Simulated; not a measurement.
All numbers below come from an electronic-structure code, DFT PBE, scalar-relativistic, plane waves, PAW. Cutoff 420 eV, Γ-centred meshes of about 0.25 Å⁻¹ or finer for metals and 0.3 Å⁻¹ for insulators (2π included), Gaussian smearing. No spin polarisation.

These are static total energies at zero pressure.

Compare these two cells of Ge2Bi2O, each relaxed at this level.

A.

Space group Cmmm (No. 65). a = 5.753 Å, b = 13.651 Å, c = 3.271 Å, α = 90.00°, β = 90.00°, γ = 90.00°
| atom | site | symmetry | x | y | z |
| --- | --- | --- | --- | --- | --- |
| Ge | 4i | m2m | 0.5000 | 0.3685 | 0.0000 |
| Bi | 4j | m2m | 0.5000 | 0.1109 | 0.5000 |
| O | 2a | mmm | 0.0000 | 0.0000 | 0.0000 |

B.

Space group P-3m1 (No. 164). a = 4.370 Å, b = 4.370 Å, c = 9.260 Å, α = 90.00°, β = 90.00°, γ = 120.00°
```csv
atom,site,symmetry,x,y,z
Ge,2c,3m.,0.0000,0.0000,0.1929
Bi,2d,3m.,0.6667,0.3333,0.6741
O,1a,-3m.,0.0000,0.0000,0.0000
```

Question: Which is lower in energy, and by how much?

Answer: B is lower, by 39 meV/atom. A has space group Cmmm (No. 65), 25.7 Å³/atom and no gap on its mesh; B has space group P-3m1 (No. 164), 30.6 Å³/atom and no gap. In A, Ge is surrounded by 1 O at 1.80 Å, 2 Ge at 3.27 Å, 4 Bi at 3.32 Å, 1 Ge at 3.59 Å, 2 O at 3.73 Å and 2 Bi at 3.88 Å; around Bi lie 1 Bi at 3.03 Å, 2 Bi at 3.27 Å, 4 Ge at 3.32 Å, 4 O at 3.64 Å and 2 Ge at 3.88 Å; around O lie 2 Ge at 1.80 Å, 2 O at 3.27 Å and 8 Bi at 3.64 Å. In B, Ge is surrounded by 1 O at 1.79 Å and 3 Bi at 2.81 Å; around Bi lie 3 Ge at 2.81 Å; around O lie 2 Ge at 1.79 Å. Both come from trial cells of a structure search.

No dispersion correction is applied, so the spacing and binding between layers, chains or molecules are poorly described (Cmmm, P-3m1), and this can change margins and order among such cells. Spin–orbit coupling, which can matter for Bi, is left out. The zero gap of P-3m1 may come from the functional, which often closes small gaps, or the cell may be a true semimetal. B has imaginary phonons (to 83i cm⁻¹), so it is a saddle point at this level. Other cells relaxed within their symmetry can be saddle points.

Wall time of the runs, where recorded: PBE cell relaxation (2 runs, 5 atoms), 2.3 to 3.4 min each on one thread; PBE phonon run, 9.5 min on 3 threads. They ran on Arm Neoverse V1. Launch command of the longest: `dft run input.yaml --threads 3 --pin off --max-ram 7680MiB --backend cpu --events-out ev --progress --plain --runs-dir out`. The times give a sense of scale, and aren't a controlled comparison. The hosts were shared with other jobs. The program was a development build.
